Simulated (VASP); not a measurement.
ZrN: equation of state with PBE

ZrN:

```
Zr N
1.0
     3.13664    0.00000    0.00000
    -1.56832    2.71641    0.00000
     0.00000    0.00000    2.91869
Zr N
1 1
Direct
  0.66667 0.33333 0.00000
  0.33333 0.66667 0.50000
```

The cell was built by a generator and needn't be a form met in nature.

```yaml
Program: VASP 6.6.1
Task: equation of state
Functional: PBE
Potentials_or_basis: VASP PAW PBE potentials, release 64 (Zr_sv, N)
Cutoff: 520 eV
k_mesh: 10 × 10 × 9
Occupations: fermi-dirac, width 0.05 eV
Spin: no spin polarisation
```

```
Equilibrium volume                        : 12.46 Å³/atom
Bulk modulus at fixed shape and positions : 223 GPa
Pressure derivative of the bulk modulus   : 4.1
```

Energy against volume, from the lowest point:
```csv
volume (Å³/atom),energy (meV/atom)
11.688,36.99
11.937,16.36
12.186,4.31
12.434,0.00
12.683,2.67
12.932,11.65
13.180,26.30
```

All runs of the series together: 2.1 min on 1 thread of Intel(R) Xeon(R) 6975P-C (Granite Rapids), with other jobs on the host.

Caveat: the cell was scaled at fixed shape and fractional positions, which overstates the stiffness of a crystal with free parameters, most of all of layers and chains.
